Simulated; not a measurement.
## DyZr2Se (P6/mmm)

These are results of DFT PBE, scalar-relativistic, plane waves, PAW, and for the lanthanide a 4f-in-core norm-conserving potential, not measurements.

Settings: cutoff 630 eV, Γ-centred mesh 12×12×10 on the computed 4-atom cell, Gaussian smearing of 0.10 eV; no spin polarisation.

The structure is relaxed at this level of theory with its symmetry kept, and needn't be the ground state of this composition.

Space group P6/mmm (No. 191). a = 5.296 Å, b = 5.296 Å, c = 5.395 Å, α = 90.00°, β = 90.00°, γ = 120.00°
| atom | site | symmetry | x | y | z |
| --- | --- | --- | --- | --- | --- |
| Dy | 1a | 6/mmm | 0.0000 | 0.0000 | 0.0000 |
| Zr | 2c | -6m2 | 0.3333 | 0.6667 | 0.0000 |
| Se | 1b | 6/mmm | 0.0000 | 0.0000 | 0.5000 |

(1) Kohn–Sham band gap?

(2) Density of states at the Fermi level?

Spin-orbit coupling is left out, which matters for the bands of heavy elements. Spin polarisation was left out, and a magnetic state may lie lower.

## Answers

(1) none (metal).

(2) 4.0 states/eV per cell.

Another cell of DyZr2Se relaxed alike, in P4/mmm, lies 1.09 eV/atom lower, so this cell isn't the stable form at this level.

The cell was found from a structure generator's guess, not taken from experiment.

The lanthanide is trivalent by construction, without f bands, f moments or other valences.

Wall times with 4 atoms in the input, where recorded: PBE single point, 2.8 min; PBE cell relaxation (2 runs), 4.3 to 6 min each. They ran on one thread of Intel Xeon Platinum 8259CL (Skylake/Cascade Lake). Each time covers all that its run computed. The hosts were shared, and the program was a development build.
